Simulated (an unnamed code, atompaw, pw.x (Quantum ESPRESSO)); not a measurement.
**From atom to crystal: PAW (atompaw) potential for platinum (Pt)**

| Item | Value |
| --- | --- |
| Element | Pt |
| Generator | atompaw 4.2.0.5 |
| Type | PAW |
| Functional | LDA (PW92) |
| Relativity | scalar-relativistic |
| Frozen core | [Kr] 4d10 |
| Valence charge | 32 |
| Reference configuration | 4f13 5s2 5p6 5d10 6s1 6p0 |
| Partial waves | 5s (bound); 6s (bound); 5p (bound); 6p (bound, empty); 5d (bound); 5d channel at 0.95 Ry; 4f (bound); 4f channel at -5.55 Ry |
| Local potential | troulliermartins scheme with l = 4 at 0 Ry, radius 1.70 bohr |
| Core correction | smooth core density matched at 2.10 bohr |
| Augmentation charge | besselshape compensation charge, radius 2.15 bohr; PAW radius 2.20 bohr; waves and projectors: bloechl |

Crystal test: bcc Pt in pw.x 7.5, no spin, 15³ k-points, Fermi–Dirac smearing 0.01 Ry, cutoffs 135/900 Ry. The reference is all-electron LAPW (unnamed code) with the same functional, mesh and smearing; V0 and B0 come from Birch–Murnaghan fits to the pressures at five volumes. Errors are pseudo minus all-electron; Δ is the rms difference of the E(V) curves that follow from these fits, minima aligned, over ±6 % about the mean V0. Mesh and smearing are coarse, so the numbers serve the comparison and aren't converged zero-temperature values; the lattice is a test structure that the element need not adopt.

```json
{"V (Å³/atom)": "14.265", "P all-electron (GPa)": "15.08", "P pseudo (GPa)": "17.68"}
{"V (Å³/atom)": "14.641", "P all-electron (GPa)": "6.06", "P pseudo (GPa)": "8.24"}
{"V (Å³/atom)": "15.016", "P all-electron (GPa)": "-1.65", "P pseudo (GPa)": "0.18"}
{"V (Å³/atom)": "15.391", "P all-electron (GPa)": "-8.22", "P pseudo (GPa)": "-6.70"}
{"V (Å³/atom)": "15.767", "P all-electron (GPa)": "-13.80", "P pseudo (GPa)": "-12.53"}
```

All-electron: a0 = 3.102 Å (V0 = 14.93 Å³/atom), B0 = 293.0 GPa.

Pseudopotential: mean pressure error (GPa): +1.88; a0 (Å): 3.109; a0 error (%): +0.21; B0 error (%): +1.1; Δ (meV/atom): 6.2.

Task: At the middle volume, how do free energy and pressure move when the wave cutoff is lowered (ecutrho held at 900 Ry)?

Result:

```
cutoff (Ry)  shift of F (meV/atom)  shift of P (GPa)
         61                 +996.2            -40.51
         81                 +119.9             -7.59
```

The run at the middle volume (120 k-points, 18 iterations) took about 2.1 min on one core of a shared host (AMD EPYC 9R45 96-Core Processor, 96 threads, 376 GiB, load 26).
